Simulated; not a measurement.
Computed with DFT PBE, scalar-relativistic, plane waves, PAW. All cells share a 420 eV cutoff and Γ-centred k meshes spaced at most about 0.3 Å⁻¹ (about 0.25 or finer for metals, 2π included). No spin polarisation.

These are static total energies at zero pressure.

Two forms of ScSb₃S were relaxed alike.

A.

```xyz
5
Lattice="6.1999 0.0000 0.0000 -3.1000 5.3693 0.0000 0.0000 0.0000 4.8107" Properties=species:S:1:pos:R:3 pbc="T T T"
Sc    0.0000    0.0000    0.0000
Sb    3.1000    0.0000    0.0000
Sb   -1.5500    2.6846    0.0000
Sb    1.5500    2.6846    0.0000
S     0.0000    0.0000    2.4054
```

B.

```xyz
5
Lattice="3.6860 2.1281 3.2255 -3.6860 2.1281 3.2255 0.0000 -4.2562 3.2255" Properties=species:S:1:pos:R:3 pbc="T T T"
Sc    0.0000    0.0000    9.4037
Sb   -1.3910    2.1117    4.7366
Sb   -1.1333   -2.2605    4.7366
Sb    2.5243    0.1488    4.7366
S     0.0000    0.0000    5.1145
```

Question: Which would you expect to be lower, and how large is the difference?

Answer: A is lower, by 80 meV/atom. A has space group P6/mmm (No. 191), 32.0 Å³/atom and no gap on its mesh; B has space group R3 (No. 146), 30.4 Å³/atom and no gap. Counting S or Sb atoms around Sc (for each partner element, those within 1.25 times its shortest distance or 1.15 times the sum of covalent radii, where it is the nearest in units of that sum or under 1.3; a plus sign parts groups by distance over the sum of covalent radii), A has Sc 2+6 and B has Sc 6. The lower one is the more open, so pressure narrows the difference. In A, around Sc lie 2 S at 2.41 Å and 6 Sb at 3.10 Å; Sb is surrounded by 4 Sb at 3.10 Å and 2 Sc at 3.10 Å; S has 2 Sc at 2.41 Å. In B, Sc is surrounded by 6 Sb at 2.91–2.93 Å; Sb is surrounded by 1 S at 2.56 Å, 2 Sc at 2.91–2.93 Å and 2 Sb at 3.24 Å; S has 3 Sb at 2.56 Å. Both come from invented guesses.

Spin–orbit coupling, which can matter for Sb, is left out. Cells relaxed within their symmetry can be saddle points.
